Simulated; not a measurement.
## CsBa2: rattling a relaxed structure

Theory: DFT PBE, scalar-relativistic, plane waves, PAW. Cutoff 420 eV; k points 6×6×6 on the computed 6-atom cell (Γ-centred); Gaussian smearing, width 0.10 eV; no spin polarisation.

The cell below (6 atoms, Fd-3m (No. 227)) is relaxed within its symmetry. It is a trial structure, and others of CsBa2 can lie lower.

```yaml
crystal:
  lattice:
    - [0.00000, 6.25230, 6.25230]
    - [6.25230, 0.00000, 6.25230]
    - [6.25230, 6.25230, 0.00000]
  atoms:
    - { symbol: Cs, position: [0.50000, 0.50000, 0.50000] }
    - { symbol: Cs, position: [0.75000, 0.75000, 0.75000] }
    - { symbol: Ba, position: [0.12500, 0.12500, 0.12500] }
    - { symbol: Ba, position: [0.62500, 0.12500, 0.12500] }
    - { symbol: Ba, position: [0.12500, 0.12500, 0.62500] }
    - { symbol: Ba, position: [0.12500, 0.62500, 0.12500] }
```

For the test it was strained at random by about 1.5 %, the atoms were moved at random (σ = 0.15 Å), and all was relaxed without symmetry on a coarse k mesh with 0.1 eV smearing.

The k mesh leaves about 4 meV/atom of noise in metals.

(1) What happens?

Results:

(1) It returns to Fd-3m (No. 227), within 1 meV/atom of the start's energy. No instability shows in this cell, though one random start can't exclude a very soft mode.

Cost: 3 runs of about 3.4 core-minutes in all, on Intel Xeon 6975P-C (Granite Rapids) (shared hosts).